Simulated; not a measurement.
6 guesses for Sc2Si3Se and where they end

Level of theory: DFT PBE, scalar-relativistic, plane waves, PAW. Settings: cutoff 420 eV, Γ-centred meshes spaced at most about 0.3 Å⁻¹, and about 0.25 Å⁻¹ or finer for metals (2π included), Gaussian smearing. No spin polarisation in the final relaxations.

Each guess was relaxed in cell and atoms at zero pressure, within the symmetry of its start. Temperature and zero-point effects are left out. Coordination counts Sc or Si atoms around Se (for each partner element, those within 1.25 times its shortest distance or 1.15 times the sum of covalent radii, where it is the nearest in units of that sum or under 1.3).

```tsv
guess	made from	start group	V start (Å³/atom)	end group	V end (Å³/atom)	coordination at the end	gap on mesh (eV)	E over the lowest end (meV/atom)
1	random cell	P-3m1	17.9	P-3m1	20.6	Se 6	0	822
2	Zr2Al3Zn type	R-3m	20.1	R-3m	20.7	Se 6	0	289
3	ErGa2Cu3 type	Cmmm	16.8	Cmmm	19.8	Se 10	0	198
4	Li3SmSb2 type	P-3m1	20.0	P-3m1	18.4	Se 6	0	0
5	NaSn2Pd3 type	P6mm	18.7	?	?	?	?	?
6	random cell	P6/mmm	20.8	P6/mmm	27.5	Se 2	0	336
```

Guess 5 as it starts:

```xyz
6
Lattice="5.6010 0.0000 0.0000 -2.8005 4.8506 0.0000 0.0000 0.0000 4.1368" Properties=species:S:1:pos:R:3 pbc="T T T"
Sc    2.8005    1.6169    2.0525
Sc    0.0000    3.2337    2.0525
Si   -1.4002    2.4253    4.1162
Si    2.8005    0.0000    4.1162
Si    1.4002    2.4253    4.1162
Se    0.0000    0.0000    0.7969
```

Q: Fill in the missing row: what does this guess relax into, and where does it rank?

A: It ends in space group P6/mmm (No. 191), with a = 5.201 Å, c = 4.832 Å, 18.9 Å³/atom and no gap; its coordination is Se 6. It lies 248 meV/atom over the lowest end, above guess 3 and below guess 2. Counting Sc or Si atoms around Se, this end and the lowest (guess 4) both have Se 6. The lowest (guess 4) holds Si–Si nets (shortest 2.46 Å); in this end the shortest Si–Si distance is 2.60 Å, near bonding range too.

Space group P6/mmm (No. 191). a = 5.201 Å, b = 5.201 Å, c = 4.832 Å, α = 90.00°, β = 90.00°, γ = 120.00°
```json
{"atom": "Sc", "site": "2c", "symmetry": "-6m2", "x": "0.6667", "y": "0.3333", "z": "0.0000"}
{"atom": "Si", "site": "3g", "symmetry": "mmm", "x": "0.0000", "y": "0.5000", "z": "0.5000"}
{"atom": "Se", "site": "1a", "symmetry": "6/mmm", "x": "0.0000", "y": "0.0000", "z": "0.0000"}
```

The zero of energy is the elements' standard structures at the same level; no fitted shifts are applied.

Q: Is the lowest end bound against the elements?

A: Yes: its formation energy is −0.58 eV/atom. It lies below the elements, which doesn't yet make it stable against other compounds or structures.

A magnetic state wasn't ruled out in cells without spin, among them P6/mmm at 18.9 Å³/atom. The reference form of Se is held partly by dispersion forces, which this level lacks. Cells relaxed within their symmetry can be saddle points. A lower structure may well exist outside this small set. Some structure types and database cells were kept out of the candidates from the start, so a known form may be missing.

Timing: 6 of the runs behind this (PBE cell relaxation; inputs of 6 atoms) needed 2.8 to 9.8 min of wall time each (median 4.3 min), on one thread of AMD EPYC 7571. Launch command: `dft run input.yaml --threads 1 --pin off --max-ram 2560MiB --backend cpu --events-out ev --progress --plain --runs-dir out`. The hosts were shared with other jobs. The program was a development build.
